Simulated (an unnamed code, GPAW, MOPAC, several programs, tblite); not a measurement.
## What each method gives for CCl (chair-type functionalised monolayer)

CCl (chair-type functionalised monolayer), relaxed with r2SCAN in the unnamed code, was computed with several methods. In-plane lattice: a = 2.905 Å, b = 2.905 Å, γ = 120.0°; thickness between the outer nuclei 4.00 Å. Around C lie 1 Cl at 1.74 Å and 3 C at 1.75 Å; around Cl lie 1 C at 1.74 Å. (Calculated; spin-unpolarised; the phase may be known or hypothetical.)

```
CELL_PARAMETERS angstrom
2.90509 0.00000 0.00000
-1.45255 2.51589 0.00000
0.00000 0.00000 31.71373
ATOMIC_POSITIONS crystal
C 0.33333 0.66667 0.32337
C 0.66667 0.33333 0.30727
Cl 0.33333 0.66667 0.37837
Cl 0.66667 0.33333 0.25228
```
The sheet repeats along a and b alone.

Gaps and times are for a single point on this cell. Times are rough, from shared hosts (Arm Neoverse N1), and each method has its own mesh and cell size. PM6 (MOPAC), PM7 (MOPAC), GFN1-xTB (tblite), GFN2-xTB (tblite) treat a cluster of cells at its zone centre, which samples few k points: where these miss a band edge, the gap comes out too large for that reason alone. Gaps from k meshes are read at a limited set of points (mesh, symmetry points, PBE's band edges), so each method's own least gap may be somewhat smaller. xTB and the PM methods were fitted mostly to molecules, and can miss a solid's gap by electronvolts. Minimal bases can be far off for gaps. GLLB-SC's gap includes the derivative discontinuity. d marks a direct gap, i an indirect one (no mark: not told apart), a dash a value that wasn't computed or didn't pass its checks.

```
                              method              kind  gap (eV)  atoms computed  processor time
                   GFN1-xTB (tblite)     tight binding      1.67              64
light PBE (260 eV and a coarse mesh)  light plane-wave    1.51 d               4           3.1 s
                   GFN2-xTB (tblite)     tight binding      1.28              64
              PBE/single zeta (GPAW)       small basis    0.83 d               4
                                 PBE         semilocal    1.55 d               4            11 s
                         PM7 (MOPAC)    semi-empirical      8.03              64
                         PM6 (MOPAC)    semi-empirical      6.91              64
                              r2SCAN         semilocal    1.77 d               4            31 s
                      GLLB-SC (GPAW)   model potential      2.39               4
```

Against r2SCAN (1.77 eV) and with closed or daggered gaps left aside, the nearest gap at the points sampled is that of GFN1-xTB (tblite) (-0.10 eV) and the farthest that of PM7 (MOPAC) (+6.26 eV). r2SCAN is only a yardstick of convenience: semilocal gaps usually lie below measured ones, which GLLB-SC and hybrids aim to mend.
